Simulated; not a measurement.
**Polymorphs of Y5AlN6**

Computed with an electronic-structure code, DFT PBE, scalar-relativistic, plane waves, PAW. All cells share a 420 eV cutoff and Γ-centred k meshes spaced at most about 0.3 Å⁻¹ (2π included). No spin polarisation.

Formation energies are uncorrected and refer to the elements' standard structures at the same level (N₂ as a molecule).

These are static total energies at zero pressure. Larger cells and other orderings weren't all tried, so the list isn't exhaustive. Kohn–Sham gaps at this level usually fall short of measured ones.

Invented guesses were relaxed alike, and ends that match in structure were merged. ΔE counts from the first row. Coordination counts N atoms around Al and Y (those within 1.25 times the shortest such distance or 1.15 times the sum of covalent radii; a plus sign parts nearer from farther groups; a slash parts the counts of unlike sites). The ends were matched against large subsets of the Crystallography Open Database and the Materials Project, so a missing match doesn't prove that a structure is unreported.

```json
{"#": "1", "reached from": "Y and Al ordered on rock salt sites", "type and space group": "P4/mmm (No. 123)", "atoms": "12", "Å³/atom": "14.0", "coordination": "Y 1+5/6, Al 2+4", "ΔE (meV/atom)": "0", "gap on mesh (eV)": "0.21", "in databases": "no match"}
{"#": "2", "reached from": "Y and Al ordered on rock salt sites", "type and space group": "Pmmm (No. 47)", "atoms": "12", "Å³/atom": "13.9", "coordination": "Y 6, Al 6", "ΔE (meV/atom)": "2", "gap on mesh (eV)": "0.32", "in databases": "no match"}
{"#": "3", "reached from": "Y and Al ordered on rock salt sites", "type and space group": "Cmmm (No. 65)", "atoms": "12", "Å³/atom": "14.0", "coordination": "Y 5+1/6, Al 2+4", "ΔE (meV/atom)": "18", "gap on mesh (eV)": "0.40", "in databases": "no match"}
```

The first two are tied within the noise. The first: Space group P4/mmm (No. 123), tetragonal, a = 3.432 Å, c = 14.254 Å. Y on a site of symmetry 4mm is surrounded by 6 N at 2.43–2.57 Å; Y on a site of symmetry 4/mmm has 6 N at 2.43–2.44 Å; Y on a second site of symmetry 4mm has 1 N at 2.18 Å, 5 N at 2.43–2.51 Å and 4 Al at 3.26 Å; around Al lie 2 N at 2.09 Å, 4 N at 2.43 Å and 8 Y at 3.26 Å; N on a site of symmetry 4/mmm has 6 Y at 2.43–2.46 Å; 3 more sites not described. Its energy over the elements is −1.465 eV/atom. Whether it is stable depends on the other phases of the system, which aren't compared here. An observed structure of this formula, if there is one, may be missing.

```cif
data_structure
_symmetry_space_group_name_H-M 'P4/mmm'
_symmetry_Int_Tables_number 123
_cell_length_a 3.4320
_cell_length_b 3.4320
_cell_length_c 14.2544
_cell_angle_alpha 90.000
_cell_angle_beta 90.000
_cell_angle_gamma 90.000
_cell_volume 167.90
loop_
_atom_site_label
_atom_site_type_symbol
_atom_site_symmetry_multiplicity
_atom_site_Wyckoff_symbol
_atom_site_fract_x
_atom_site_fract_y
_atom_site_fract_z
_atom_site_occupancy
Y1 Y 2 g 0.00000 0.00000 0.82715 1
Y2 Y 1 c 0.50000 0.50000 0.00000 1
Y3 Y 2 h 0.50000 0.50000 0.34724 1
Al1 Al 1 b 0.00000 0.00000 0.50000 1
N1 N 1 a 0.00000 0.00000 0.00000 1
N2 N 2 h 0.50000 0.50000 0.17141 1
N3 N 2 g 0.00000 0.00000 0.35308 1
N4 N 1 d 0.50000 0.50000 0.50000 1
```

The second: Space group Pmmm (No. 47), orthorhombic, a = 3.378 Å, b = 4.860 Å, c = 10.134 Å. Y on a site of symmetry mm2 has 6 N at 2.33–2.43 Å, 8 Y at 3.20–3.47 Å and 4 Al at 3.36 Å; Y on a second site of symmetry mm2 has 6 N at 2.43–2.48 Å and 1 Al at 3.30 Å; Al is surrounded by 4 N at 2.25 Å, 2 N at 2.43 Å, 10 Y at 3.30–3.36 Å and 2 Al at 3.38 Å; N on a site of symmetry mm2 is surrounded by 2 Al at 2.25 Å and 4 Y at 2.43–2.48 Å; 4 more sites not described. Counting N atoms around Al and Y, the first has Y 1+5/6, Al 2+4 and the second has Y 6, Al 6. Cells relaxed within their symmetry can be saddle points.

```
Y Al N
1.0
     3.37785    0.00000    0.00000
     0.00000    4.85998    0.00000
     0.00000    0.00000   10.13396
Y Al N
5 1 6
Direct
  0.00000 0.00000 0.84195
  0.00000 0.00000 0.15805
  0.50000 0.50000 0.32572
  0.00000 0.00000 0.50000
  0.50000 0.50000 0.67428
  0.50000 0.50000 0.00000
  0.00000 0.50000 0.85305
  0.50000 0.00000 0.00000
  0.00000 0.50000 0.14695
  0.50000 0.00000 0.33024
  0.00000 0.50000 0.50000
  0.50000 0.00000 0.66976
```

The three orderings differ little in energy, and the main strain in the two described in detail comes from placing small Al³⁺ in a rock salt lattice sized for Y³⁺. In the tetragonal cell, Al draws two N in to 2.09 Å and leaves four at 2.43 Å, too far for more than weak bonding. The N within the Al layer is therefore underbonded and compensates through short Y–N contacts of 2.18 Å. The orthorhombic cell instead spreads the misfit over four Al–N contacts of 2.25 Å, at practically the same energy. The Cmmm ordering has the same 2+4 pattern around Al as the tetragonal cell but lies higher, so the local count alone doesn't set the energy.

The finite gaps fit the charge balance of trivalent cations and nitride, with band edges probably of N 2p and Y 4d character. Since Al normally prefers tetrahedral coordination in nitrides, the stretched Al environment suggests a driving force for separation into YN and wurtzite AlN, which the negative formation energy doesn't rule out.
